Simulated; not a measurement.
**Density of states of CuO**

```
Cu O
1.0
     0.00000    2.26180    2.26180
     2.26180    0.00000    2.26180
     2.26180    2.26180    0.00000
Cu O
1 1
Cartesian
  0.0000 0.0000 0.0000
  1.1309 1.1309 1.1309
```

The cell was built from the zincblende type and relaxed in the same program, and has space group F-43m; it needn't be a known or the stable phase.

All numbers below come from an electronic-structure code, DFT, PBE, all-electron LAPW, scalar-relativistic.

Settings: a Γ-centred 16×16×16 k mesh, Fermi–Dirac smearing of 0.05 eV, basis error target 1 meV/atom, no spin polarisation.

States per eV and cell, averaged over 0.4 eV, from -6.2 to 6.8 eV, with energies (bin centres) from the Fermi level; empty bins are left out. The partial columns, the largest 4 alone, are projections on Löwdin-orthogonalised atomic shells (those that the program's projection atoms carry: the occupied ones and, for some elements, an empty d or f shell; other empty shells have no column), summed over atoms of an element. Weights on diffuse s and p shells depend on that basis and aren't pure angular character.

```json
{"E (eV)": "-6.1", "total": "0.67", "Cu 3d": "0.12", "O 2p": "0.45", "Cu 4s": "0.08", "O 2s": "0.00"}
{"E (eV)": "-5.7", "total": "3.65", "Cu 3d": "0.67", "O 2p": "2.49", "Cu 4s": "0.42", "O 2s": "0.03"}
{"E (eV)": "-5.3", "total": "0.69", "Cu 3d": "0.19", "O 2p": "0.45", "Cu 4s": "0.04", "O 2s": "0.00"}
{"E (eV)": "-4.9", "total": "4.44", "Cu 3d": "1.54", "O 2p": "2.75", "Cu 4s": "0.12", "O 2s": "0.00"}
{"E (eV)": "-4.5", "total": "4.92", "Cu 3d": "1.70", "O 2p": "3.15", "Cu 4s": "0.03", "O 2s": "0.00"}
{"E (eV)": "-4.1", "total": "0.64", "Cu 3d": "0.14", "O 2p": "0.49", "Cu 4s": "0.00", "O 2s": "0.00"}
{"E (eV)": "-2.5", "total": "0.54", "Cu 3d": "0.52", "O 2p": "0.01", "Cu 4s": "0.00", "O 2s": "0.00"}
{"E (eV)": "-2.1", "total": "8.38", "Cu 3d": "8.20", "O 2p": "0.12", "Cu 4s": "0.02", "O 2s": "0.02"}
{"E (eV)": "-1.7", "total": "3.46", "Cu 3d": "3.21", "O 2p": "0.15", "Cu 4s": "0.02", "O 2s": "0.05"}
{"E (eV)": "-1.3", "total": "2.26", "Cu 3d": "1.84", "O 2p": "0.31", "Cu 4s": "0.01", "O 2s": "0.05"}
{"E (eV)": "-0.9", "total": "2.51", "Cu 3d": "1.82", "O 2p": "0.58", "Cu 4s": "0.02", "O 2s": "0.04"}
{"E (eV)": "-0.5", "total": "3.21", "Cu 3d": "2.11", "O 2p": "0.99", "Cu 4s": "0.02", "O 2s": "0.03"}
{"E (eV)": "-0.1", "total": "2.80", "Cu 3d": "1.65", "O 2p": "1.06", "Cu 4s": "0.02", "O 2s": "0.02"}
{"E (eV)": "0.3", "total": "1.41", "Cu 3d": "0.77", "O 2p": "0.60", "Cu 4s": "0.01", "O 2s": "0.01"}
{"E (eV)": "0.7", "total": "0.43", "Cu 3d": "0.22", "O 2p": "0.20", "Cu 4s": "0.00", "O 2s": "0.00"}
{"E (eV)": "1.5", "total": "0.02", "Cu 3d": "0.00", "O 2p": "0.00", "Cu 4s": "0.01", "O 2s": "0.00"}
{"E (eV)": "1.9", "total": "0.05", "Cu 3d": "0.00", "O 2p": "0.01", "Cu 4s": "0.02", "O 2s": "0.01"}
{"E (eV)": "2.3", "total": "0.07", "Cu 3d": "0.00", "O 2p": "0.02", "Cu 4s": "0.04", "O 2s": "0.01"}
{"E (eV)": "2.7", "total": "0.10", "Cu 3d": "0.00", "O 2p": "0.02", "Cu 4s": "0.06", "O 2s": "0.02"}
{"E (eV)": "3.1", "total": "0.12", "Cu 3d": "0.00", "O 2p": "0.03", "Cu 4s": "0.07", "O 2s": "0.02"}
{"E (eV)": "3.5", "total": "0.15", "Cu 3d": "0.00", "O 2p": "0.03", "Cu 4s": "0.09", "O 2s": "0.02"}
{"E (eV)": "3.9", "total": "0.19", "Cu 3d": "0.00", "O 2p": "0.04", "Cu 4s": "0.12", "O 2s": "0.02"}
{"E (eV)": "4.3", "total": "0.23", "Cu 3d": "0.00", "O 2p": "0.04", "Cu 4s": "0.14", "O 2s": "0.03"}
{"E (eV)": "4.7", "total": "0.27", "Cu 3d": "0.00", "O 2p": "0.04", "Cu 4s": "0.17", "O 2s": "0.03"}
{"E (eV)": "5.1", "total": "0.33", "Cu 3d": "0.00", "O 2p": "0.05", "Cu 4s": "0.21", "O 2s": "0.03"}
{"E (eV)": "5.5", "total": "0.41", "Cu 3d": "0.00", "O 2p": "0.05", "Cu 4s": "0.24", "O 2s": "0.03"}
{"E (eV)": "5.9", "total": "0.56", "Cu 3d": "0.01", "O 2p": "0.06", "Cu 4s": "0.27", "O 2s": "0.02"}
{"E (eV)": "6.3", "total": "0.63", "Cu 3d": "0.01", "O 2p": "0.06", "Cu 4s": "0.28", "O 2s": "0.02"}
{"E (eV)": "6.7", "total": "0.60", "Cu 3d": "0.00", "O 2p": "0.05", "Cu 4s": "0.25", "O 2s": "0.02"}
```

Which of the resolved shells contributes most within 0.3 eV of the Fermi level?

Cu 3d, with 58 % of all states there; O 2p follows with 39 %.

Where is the centre of the filled Cu 3d states between -14 eV and the top of the filled states?

-2.12 eV from the Fermi level.

Time and hardware: the run behind this (2 atoms in its input) took 57 s on one thread of AMD EPYC 7R43 (Zen 3), with a peak memory of 0.5 GiB. The command was `dft run input.yaml --threads 1 --pin off --max-ram 2048MiB --backend cpu --events-out ev --progress --plain --runs-dir out`. The host was shared with other jobs. The program was a development build.
